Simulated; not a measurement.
Structures of TlMo3: which is lowest?

Plane-wave DFT with scalar-relativistic PAW potentials, cutoff 420 eV, Γ-centred meshes chosen by cell and gap, Gaussian smearing with energies taken to zero width. Every cell was relaxed (cell and atoms) in a run of its own, within the symmetry of its start. Functional: PBE.

Relaxed structures (starts from databases or built by putting these elements on another compound's sites):
A. Pm-3n, 8 atoms in the computed cell, a = 5.152 Å; sites (symmetry × multiplicity) Tl m-3. × 2, Mo -4m.2 × 6; start: built
B. Pm-3m, 4 atoms in the computed cell, a = 4.088 Å; sites (symmetry × multiplicity) Tl m-3m × 1, Mo 4/mm.m × 3; start: built

**Question.** Rank them by energy. Could pressure change the order?

**Answer.**
```csv
structure,group,E − E(lowest) (meV/atom),V (Å³/atom),gap on mesh (eV)
A,Pm-3n,0.0,17.10,0.00
B,Pm-3m,138,17.07,0.00
```

A is lowest, 138 meV/atom under B. The two lowest differ in volume by under 3 %, too little for a first-order estimate of what pressure does to that pair (other pairs aren't weighed here); with rigid cells even 3 % in favour of the higher one would need about 43 GPa. Other structures may lie lower than all of these, and vibrations aren't counted.

Spin-orbit coupling is left out, which matters for the bands of heavy elements. For Tl, Pb and Bi spin-orbit coupling shifts energies too.

Of two timed runs behind this (PBE cell relaxation; inputs of 4 to 8 atoms), the shorter took 20 s of wall time and the longer 42 s, on one thread of Intel Xeon 6975P-C (Granite Rapids). Launch command: `dft run input.yaml --threads 1 --pin off --max-ram 2560MiB --backend cpu --events-out ev --progress --plain --runs-dir out`. The hosts were shared with other jobs. The program was a development build.
